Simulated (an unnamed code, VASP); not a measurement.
One calculation of BPH, two programs

Contents of INCAR:

```
SYSTEM = BPH
PREC = Accurate ; ENCUT = 520
EDIFF = 1E-6 ; ISMEAR = 0
SIGMA = 0.05 ; LREAL = .FALSE.
LASPH = .TRUE. ; NELM = 150
ALGO = Normal ; ISIF = 2
LWAVE = .FALSE. ; LCHARG = .FALSE.
ISPIN = 2 ; MAGMOM = 0 0 1
LORBIT = 11 ; LDIPOL = .TRUE.
IDIPOL = 3 ; DIPOL = 0.5 0.5 0.295
GGA = PE ; IVDW = 12
IBRION = 2 ; NSW = 36
EDIFFG = -0.025
```

File KPOINTS:

```
regular mesh
0
G
  9 9 1
  0 0 0
```

The input POSCAR:

```
BPH
1.0
    3.2059830646      0.0000000000      0.0000000000
   -1.6029915323      2.7764627780      0.0000000000
    0.0000000000      0.0000000000     15.5000000000
B P H
1 1 1
Selective dynamics
Direct
    0.3333333333      0.6666666667      0.2580645161  F F F
    0.6666666667      0.3333333333      0.2580645161  F F F
    0.6666666667      1.3333333333      0.3679594199  F F T
```

Input for the unnamed code:

```yaml
crystal:
  lattice:
    - [3.2059828993, 0.0, 0.0]
    - [-1.6029914496, 2.7764626349, 0.0]
    - [0.0, 0.0, 15.5]
  atoms:
    - { symbol: B, position: [0.3333333333, 0.6666666667, 0.2580645161] }
    - { symbol: P, position: [0.6666666667, 0.3333333333, 0.2580645161] }
    - { symbol: H, position: [0.6666666667, 1.3333333333, 0.3679594131], spin: 1.0 }
basis:
  ecutwfc: 420
kpoints:
  mp_grid: { grid: [9, 9, 1] }
hamiltonian:
  xc: pbe
  dispersion: d3bj
scf:
  occupations: { method: gaussian, width: 0.05 }
output:
  forces: true
  eigenvalues: true
  populations: true
magnetization:
  spin_polarized: true
relax:
  adjacent_minimum: "off"
  f_tol: 0.025
  max_steps: 16
  constraints: [{ sites: [0, 1] }, { sites: [2], fix: xy }]
efield:
  axis: 3
  dipole_correction: true
  ramp_width: 0.04
```

Alike in both runs: task relaxation of the atoms; functional PBE; dispersion D3(BJ); k mesh 9 × 9 × 1; occupations gaussian, width 0.05 eV; collinear spin.

|  | VASP | unnamed code |
| --- | --- | --- |
| version | VASP 6.6.1 | unnamed code |
| potentials or method | VASP PAW PBE potentials, release 64 (B, P, H) | scalar-relativistic, plane waves, PAW |
| plane-wave cutoff (eV) | 520 | 420 |
| valence electrons in the cell | 9 | 9 |

The unnamed code gave:

| Property | Result |
| --- | --- |
| gap on the k mesh at the Fermi level, each at its own relaxed structure (eV) | 0.43 |
| net moment per atom (μB) | 0.33 |
| size of the moment on the site where the two differ most (μB) | 0.27 |
| energy change over the relaxation (meV/atom) | -56 |

Problem. Estimate VASP's values.

Solution. gap on the k mesh at the Fermi level, each at its own relaxed structure (eV): 0.44; net moment per atom (μB): 0.33; size of the moment on the site where the two differ most (μB): 0.34; energy change over the relaxation (meV/atom): -57.

Site moments also hang on the region over which each program counts them.
